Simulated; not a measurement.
Theory: DFT PBE, scalar-relativistic, plane waves, PAW. Cutoff 420 eV, Γ-centred meshes of about 0.25 Å⁻¹ or finer for metals and 0.3 Å⁻¹ for insulators (2π included), Gaussian smearing. No spin polarisation.

Relaxed structures of Ir4Pt, with energies over the first row. Coordination counts all near atoms (those within 1.25 times the shortest distance at each site; a plus sign parts nearer from farther groups).

| # | form | sites | V (Å³/atom) | coordination | ΔE (meV/atom) |
| --- | --- | --- | --- | --- | --- |
| 1 | I4/mmm | Ir 8i; Pt 2b | 15.7 | Ir 9, Pt 8 | 0 |
| 2 | P6/mmm | Ir 4h; Pt 1b | 17.2 | Ir 4+4, Pt 12 | 269 |

A further structure, relaxed alike:

```cif
data_structure
_symmetry_space_group_name_H-M 'P 1'
_symmetry_Int_Tables_number 1
_cell_length_a 2.7565
_cell_length_b 2.7565
_cell_length_c 11.2040
_cell_angle_alpha 90.000
_cell_angle_beta 90.000
_cell_angle_gamma 120.000
_cell_volume 73.73
loop_
_atom_site_label
_atom_site_type_symbol
_atom_site_fract_x
_atom_site_fract_y
_atom_site_fract_z
_atom_site_occupancy
Ir1 Ir 0.33333 0.66667 0.79576 1
Ir2 Ir 0.33333 0.66667 0.39980 1
Ir3 Ir 0.66667 0.33333 0.20424 1
Ir4 Ir 0.66667 0.33333 0.60020 1
Pt1 Pt 0.00000 0.00000 0.00000 1
```

Task: Where does it fall in the ranking, and at what energy?

Result: It is the lowest, 196 meV/atom below row 1, with space group P-3m1 (No. 164) and 14.7 Å³/atom. Counting all near atoms, this cell has Ir 12, Pt 12 and row 1 has Ir 9, Pt 8. Ir on its first site is surrounded by 9 Ir at 2.71–2.76 Å and 3 Pt at 2.79 Å; Ir on its second site has 12 Ir at 2.71–2.76 Å; around Pt lie 6 Pt at 2.76 Å and 6 Ir at 2.79 Å.

Even the lowest cell shown lies +0.06 eV/atom against the elements' standard structures at this level. These runs have no spin–orbit coupling, which can matter for Ir and Pt. Trial moments fell under 0.15 μB along the way in P-3m1, I4/mmm and P6/mmm; another start might hold them. With atoms moved at random, the further cell came back. Row 1 and row 2 had no clear such test and can be saddle points. Some types were kept out of the candidates beforehand, so the set may lack a known form.

Wall times, where recorded: PBE single point (3 runs, 5 atoms), 7.7 to 14 s each on one thread; PBE cell relaxation (3 runs, 5 atoms), 52 to 65 s each on one thread; PBE phonon run, 8.5 min on 3 threads. They ran on Intel Xeon Platinum 8488C (Sapphire Rapids). Launch command of the longest: `dft run input.yaml --threads 3 --pin off --max-ram 7680MiB --backend cpu --events-out ev --progress --plain --runs-dir out`. Each time covers all that its run computed. The hosts were shared, and the program was a development build.
